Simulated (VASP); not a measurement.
MgSe:

```
Mg Se
1.0
     4.18671    0.00000    0.00000
     0.00000    5.92090    0.00000
     0.00000    0.00000    4.20572
Mg Se
2 2
Cartesian
  0.0000 0.0021 0.0000
  2.0934 2.9625 2.1029
  0.0000 1.4782 2.1029
  2.0934 4.4386 0.0000
```

The cell comes from a database or a generator and needn't be the stable form of this composition.

Base run:

- Program: VASP 6.6.1
- Functional: PBEsol
- Potentials or basis: VASP PAW PBE potentials, release 64 (Mg, Se)
- Cutoff: 520 eV
- k mesh: 7 × 5 × 7
- Occupations: gaussian, width 0.02 eV
- Spin: no spin polarisation

Its results: band gap on the k mesh 2.53 eV; pressure 0.2 GPa; largest force 0.006 eV/Å.

Problem. The run is repeated on the same cell with these changes: functional from PBEsol to r2SCAN; further incar settings from ALGO = Fast; EDIFF = 1e-07 to ALGO = Normal; EDIFF = 1e-07. What comes out?

Solution. Band gap on the k mesh 3.35 eV; pressure 0.2 GPa; largest force 0.005 eV/Å.

Caveats: the PAW data sets were made with another functional, which shifts forces and pressure a little.

Of two timed runs behind this (inputs of 4 atoms), the shorter needed 70 s of wall time and the longer 9.2 min, on one MPI rank of AMD EPYC 7R13 (Zen 3). Among them: r2SCAN band structure, 9.2 min. Launch command: `mpirun -np 1 vasp_std > vasp.out`. The hosts were shared with other jobs, which can slow a run.
